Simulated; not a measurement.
Notes on KVF$_{3}$

```xyz
5
Lattice="4.1793 0.0228 0.0015 0.0228 4.0348 0.0138 0.0015 0.0138 4.1430" Properties=species:S:1:pos:R:3 pbc="T T T"
V     2.0391    1.7612    2.1395
F     1.9467    2.0758    4.0881
F     4.1558    2.0885    1.8874
F     2.1435    0.0921    2.1236
K     4.1941    4.0321    3.9840
```

Single point with r2SCAN, spin-orbit coupling. Cutoff 500 eV, PAW datasets, 4×5×4 (shifted by 0, 0.5, 0.5 steps) k mesh, fermi-dirac filling (width 0.1 eV).

Magnetic state (reached from a saved solution, and it need not be the lowest): V1 along (0.00, 0.00, 1.00).

- Moments: V1 2.69 μB of spin moment in Bader basins; net size 3.00 μB a cell.
- Electronic structure: The gap on the k mesh is 1.18 eV; the mesh may miss the band edges, so the true gap of this level can be smaller.
- Charges: Bader charges in e: K +0.89, V +1.57, F -0.84 to -0.79. In the mean V gives up most and F takes most.
- Band edges: Within 0.7 eV of the edges, the states project mainly on V d (89 %) below the gap and on V d (52 %) and K s (22 %) above it.

Origin: a strained cell with displaced atoms, so it need not be a known compound. Caveats: an odd or shifted mesh can miss the band edges, so this level's true gap may be smaller; atoms or cell far from equilibrium.

Run time: the run behind this (5 atoms in its input) took 2.4 min on 2 threads (processor not recorded). The program was a development build.
